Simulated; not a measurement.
SnGeO₄ on the sites of the rutile structure (relaxed group P-42_1m) was relaxed with 3 functionals, cell and atoms free, the symmetry of the start kept (meshes: PBE 6×6×4, r2SCAN 6×6×4, PBEsol 6×6×4). Computed, not measured; no magnetism was allowed, and whether the structure is a known phase isn't checked.

The r2SCAN result:
```yaml
crystal:
  lattice:
    - [4.58390, 0.00000, 0.00000]
    - [0.00000, 4.58390, 0.00000]
    - [0.00000, 0.00000, 6.08422]
  atoms:
    - { symbol: Sn, position: [0.00000, 0.50000, 0.13127] }
    - { symbol: Sn, position: [0.50000, 0.00000, 0.86873] }
    - { symbol: O, position: [0.68648, 0.81352, 0.14195] }
    - { symbol: O, position: [0.31352, 0.18648, 0.14195] }
    - { symbol: O, position: [0.81352, 0.31352, 0.85805] }
    - { symbol: O, position: [0.18648, 0.68648, 0.85805] }
    - { symbol: Ge, position: [0.00000, 0.50000, 0.61806] }
    - { symbol: Ge, position: [0.50000, 0.00000, 0.38194] }
    - { symbol: O, position: [0.70064, 0.79936, 0.60911] }
    - { symbol: O, position: [0.29936, 0.20064, 0.60911] }
    - { symbol: O, position: [0.79936, 0.29936, 0.39089] }
    - { symbol: O, position: [0.20064, 0.70064, 0.39089] }
```

Space group P-42_1m (No. 113), tetragonal; conventional cell a = 4.584 Å, c = 6.084 Å, 10.65 Å³ an atom. Sn has 6 O at 2.03–2.06 Å; O has 1 Ge at 1.90 Å and 2 Sn at 2.03–2.06 Å; Ge has 6 O at 1.90–1.94 Å; O has 2 Ge at 1.90–1.94 Å and 1 Sn at 2.05 Å.

(1) Order the functionals by the relaxed volume, smallest first.
A. PBEsol
B. r2SCAN
C. PBE

(2) How does the cell change with PBE?

(3) What lattice does PBEsol give?

(4) Held at the r2SCAN cell, what mean stress does PBE find, and does its sign point to its own minimum?

Results:

(1) B (10.65 Å³/atom), A (10.76 Å³/atom), C (11.13 Å³/atom).

(2) a = 4.659 Å, c = 6.155 Å; the volume differs by +4.5 % from r2SCAN's. Around Sn lie 6 O at 2.07–2.08 Å; around O lie 1 Ge at 1.92 Å and 2 Sn at 2.07–2.08 Å; around Ge lie 6 O at 1.92–1.98 Å (further sites aren't listed).

(3) a = 4.598 Å, c = 6.109 Å; the volume differs by +1.0 % from r2SCAN's. Around Sn lie 6 O at 2.04–2.06 Å; around O lie 1 Ge at 1.90 Å and 2 Sn at 2.04–2.06 Å; around Ge lie 6 O at 1.90–1.95 Å (further sites aren't listed).

(4) Yes. PBE +9.20 GPa, and its relaxed volume is +4.5 % from r2SCAN's. Compression counts positive, so a positive stress asks for a larger cell.

Wall-clock times with 12 atoms in the input: PBE band structure, 7.5 s; r2SCAN relaxation, 16 s; PBE relaxation, 19 s; PBEsol relaxation, 30 s. They ran on one NVIDIA H100 GPU, with 2 threads of AMD EPYC 7R13 (Zen 3). The times give a sense of scale, and aren't a controlled comparison. The hosts were shared, so the times are rough. The program was a development build.
